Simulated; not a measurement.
**Two states of MnH2O2**

```
CELL_PARAMETERS angstrom
2.92294 0.00000 0.00000
1.46147 -5.25308 0.00000
0.00000 0.00000 -5.21331
ATOMIC_POSITIONS crystal
Mn 0.18200 0.63600 0.75000
Mn 0.81800 0.36400 0.25000
O 0.55830 0.88340 0.74660
O 0.44170 0.11660 0.24660
O 0.79940 0.40120 0.80330
O 0.20060 0.59880 0.30330
H 0.50580 0.98840 0.58820
H 0.49420 0.01160 0.08820
H 0.90010 0.19980 0.80860
H 0.09990 0.80020 0.30860
```

Single point with PBE, with U_eff = 2.3 eV on Mn d (all-electron-ortho-atomic projectors). Cutoff 420 eV, PAW datasets, 6×6×4 Γ-centred k mesh, fermi-dirac filling (width 0.0433 eV).

State A: Mn1 up, Mn2 up (collinear spin). State B: Mn1 up, Mn2 down (collinear spin).

**Question.** Compare the two self-consistent states.

**Answer.** State B is lower by 9.1 meV an atom at zero smearing. So small a gap isn't resolved on this mesh where a state is a metal.

```csv
state,free energy (meV/atom),largest moment in a small sphere (μB),net moment (μB/cell),gap on mesh (eV),pressure (GPa),largest force (eV/Å)
A,9.1,3.86,9.98,metal,24.1,5.41
B,0.0,3.85,0.00,0.02 (under the smearing),23.4,5.36
```

Origin: a known structure type with other elements, at an estimated volume, so it need not be a known compound. Caveats: another magnetic order, which this cell may not hold, can open a gap; the k mesh is coarse if the cell is a metal; atoms or cell far from equilibrium.

Of two timed runs behind this (inputs of 10 atoms), the shorter took 18 s of wall time and the longer 26 s, on 2 threads (processor not recorded). The program was a development build.
